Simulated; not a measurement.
P as a buckled honeycomb monolayer was relaxed with 5 functionals, cell and atoms free, the symmetry of the start kept (meshes: PBE 12×12×1, r2SCAN 12×12×1, PBEsol 12×12×1, LDA 12×12×1, HSE06 6×6×1). The cell comes from a prototype generator: it can be a known phase or a hypothetical one. Spin polarisation is off.

The r2SCAN result:
```xyz
2
Lattice="3.2728 0.0000 0.0000 -1.6364 2.8343 0.0000 0.0000 0.0000 26.1519" Properties=species:S:1:pos:R:3 pbc="T T F"
P     0.0000    1.8896    8.4761
P     1.6364    0.9448    9.6998
```
Periodic in the plane only; c spans the vacuum.

The sheet's in-plane cell has a = 3.273 Å, b = 3.273 Å (γ = 120.0°), and its outermost atoms lie 1.22 Å apart along the normal. P is surrounded by 3 P at 2.25 Å.

Q: What lattice does PBEsol give?

A: a = 3.237 Å; the area differs by -2.2 % from r2SCAN's. P is surrounded by 3 P at 2.25 Å.

Q: What lattice does LDA give?

A: a = 3.215 Å; the area differs by -3.5 % from r2SCAN's. Around P lie 3 P at 2.23 Å.

Q: Held at the r2SCAN cell, what mean stress do LDA and PBE find, and does its sign point to their own minimum?

A: Yes. LDA -1.55 N/m, and its relaxed area is -3.5 % from r2SCAN's; PBE +0.42 N/m, and its relaxed area is +0.4 % from r2SCAN's. Compression counts positive, so a positive stress asks for a larger cell.

Time and hardware: 7 timed runs behind this (inputs of 2 atoms) took 1.5 to 21 s of wall time each (median 4.1 s), on 2 threads of AMD EPYC 7R13 (Zen 3), plus one NVIDIA H100 GPU for 5 of the runs. For example: LDA single point, 1.5 s on 2 threads; HSE06 relaxation, 21 s on one NVIDIA H100 GPU, with 2 threads. Each time covers all that its run computed. The hosts were shared, and the program was a development build.
